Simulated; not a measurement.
# 4 guesses for Sc2Al and where they end

Level of theory: DFT PBE, scalar-relativistic, plane waves, PAW. All cells share a 420 eV cutoff and Γ-centred k meshes spaced at most about 0.3 Å⁻¹ (about 0.25 or finer for metals, 2π included). Collinear spin in cells that started with moments and kept them past the coarse steps, no spin elsewhere.

Each guess was relaxed in cell and atoms at zero pressure, within the symmetry of its start. All energies are static (0 K, no zero-point motion). Coordination counts all near atoms (those within 1.25 times the shortest distance at each site; a plus sign parts nearer from farther groups). For orderings, «n of Z unlike» gives the unlike atoms among the Z nearest shared sites at the start, averaged over those sites.

```
guess                             made from  start group  V start (Å³/atom)  end group  V end (Å³/atom)  coordination at the end  gap on mesh (eV)  largest moment (μB)  E over the lowest end (meV/atom)
    1   Sc/Al on bcc sites, 4.0 of 8 unlike        P-3m1               17.5      P-3m1             21.4          Sc 14, Al 6+2+6                 0                    -                                87
    2  Sc/Al on hcp sites, 2.0 of 12 unlike        P-3m1               17.5          ?                ?                        ?                 ?                    ?                                 ?
    3  Sc/Al on fcc sites, 5.3 of 12 unlike         Fmmm               17.5     I4/mmm             21.3             Sc 12, Al 12                 0                    -                                 0
    4  Sc/Al on hcp sites, 4.0 of 12 unlike        P-6m2               17.5      P-6m2             22.2             Sc 12, Al 12                 0                  0.2                               188
```

Guess 2 as it starts:

```cif
data_structure
_symmetry_space_group_name_H-M 'P 1'
_symmetry_Int_Tables_number 1
_cell_length_a 2.9462
_cell_length_b 2.9462
_cell_length_c 13.9751
_cell_angle_alpha 90.000
_cell_angle_beta 90.000
_cell_angle_gamma 120.000
_cell_volume 105.06
loop_
_atom_site_label
_atom_site_type_symbol
_atom_site_fract_x
_atom_site_fract_y
_atom_site_fract_z
_atom_site_occupancy
Sc1 Sc 0.33333 0.66667 0.75000 1
Sc2 Sc 0.33333 0.66667 0.41667 1
Sc3 Sc 0.66667 0.33333 0.25000 1
Sc4 Sc 0.66667 0.33333 0.58333 1
Al1 Al 0.33333 0.66667 0.08333 1
Al2 Al 0.66667 0.33333 0.91667 1
```

Question: Predict the end of this guess and its energy over the lowest end.

Answer: It ends in Sc and Al ordered on hcp sites, space group P-3m1 (No. 164), with a = 3.234 Å, c = 14.642 Å, 22.1 Å³/atom and no gap; its coordination is Sc 12, Al 12, without spin. It lies 225 meV/atom over the lowest end, above guess 4 and so the highest of the set. Counting all near atoms, this end and the lowest (guess 3) both have Sc 12, Al 12.

```cif
data_structure
_symmetry_space_group_name_H-M 'P-3m1'
_symmetry_Int_Tables_number 164
_cell_length_a 3.2337
_cell_length_b 3.2337
_cell_length_c 14.6420
_cell_angle_alpha 90.000
_cell_angle_beta 90.000
_cell_angle_gamma 120.000
_cell_volume 132.60
loop_
_atom_site_label
_atom_site_type_symbol
_atom_site_symmetry_multiplicity
_atom_site_Wyckoff_symbol
_atom_site_fract_x
_atom_site_fract_y
_atom_site_fract_z
_atom_site_occupancy
Sc1 Sc 2 d 0.33333 0.66667 0.77053 1
Sc2 Sc 2 d 0.33333 0.66667 0.41081 1
Al1 Al 2 d 0.33333 0.66667 0.07121 1
```

Energies over the elements count from the elements' standard structures at the same level, with no fitted energy shifts.

Question: Is the lowest end bound against the elements?

Answer: Yes: its formation energy is −0.31 eV/atom. Whether it is stable depends on the other phases of the system, which aren't compared here.

A magnetic state wasn't ruled out in cells without spin, among them P-3m1 at 22.1 Å³/atom. The magnetic state reached may not be the lowest. Cells relaxed within their symmetry can be saddle points. A lower structure may well exist outside this small set. Some types were kept out of the candidates beforehand, so the set may lack a known form.

Run times: 4 of the runs behind this (PBE cell relaxation; inputs of 3 to 6 atoms) needed 16 to 74 s of wall time each, on one thread of AMD EPYC 9R45 (Zen 5). Launch command: `dft run input.yaml --threads 1 --pin off --max-ram 2560MiB --backend cpu --events-out ev --progress --plain --runs-dir out`. The hosts were shared, and the program was a development build.
